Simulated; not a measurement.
Theory: DFT PBE, scalar-relativistic, plane waves, PAW. Plane waves to 420 eV, a 20×20×14 mesh through Γ for the 2-atom cell and 0.10 eV Gaussian smearing; no spin polarisation.

Formation energies are uncorrected and refer to the elements' standard structures at the same level.

Problem. Give a relaxed trial structure of a monoclinic metal made of Ge and Ti, with a formation energy near −0.47 eV/atom and about 16 Å³ per atom, in a cell of 2 atoms.

Solution. TiGe, space group C2/m (No. 12). Ti is surrounded by 4 Ge at 2.65 Å, 2 Ge at 2.83 Å, 4 Ti at 2.97 Å and 2 Ge at 3.13 Å; Ge is surrounded by 4 Ti at 2.65 Å, 2 Ti at 2.83 Å, 4 Ge at 2.97 Å and 2 Ti at 3.13 Å.

Space group C2/m (No. 12). a = 4.624 Å, b = 3.725 Å, c = 3.776 Å, α = 90.00°, β = 95.76°, γ = 90.00°
| atom | site | symmetry | x | y | z |
| --- | --- | --- | --- | --- | --- |
| Ti | 2b | 2/m | 0.5000 | 0.0000 | 0.0000 |
| Ge | 2c | 2/m | 0.0000 | 0.0000 | 0.5000 |

| Quantity | Value |
| --- | --- |
| Volume per atom | 16.18 Å³ |
| Density | 6.18 g/cm³ |
| Formation energy | −0.47 eV/atom |
| Gap on the 20×20×14 mesh of the 2-atom cell | 0 eV (a metal) |

The cell was found from a structure generator's guess, not taken from experiment. The answer needn't be unique; the calculation gave this one.

This cell was reached by moving the atoms of another relaxed cell at random and relaxing again, last within the group found; it had no such test of its own.

Wall-clock times with 2 atoms in the input, where recorded: PBE single point (2 runs), 0.81 to 3.5 s each; PBE cell relaxation, 1.8 min. They ran on one thread of Intel Xeon 6975P-C (Granite Rapids). Launch command: `dft run input.yaml --threads 1 --pin off --max-ram 2560MiB --backend cpu --events-out ev --progress --plain --runs-dir out`. Each time covers all that its run computed. The hosts were shared with other jobs. The program was a development build.
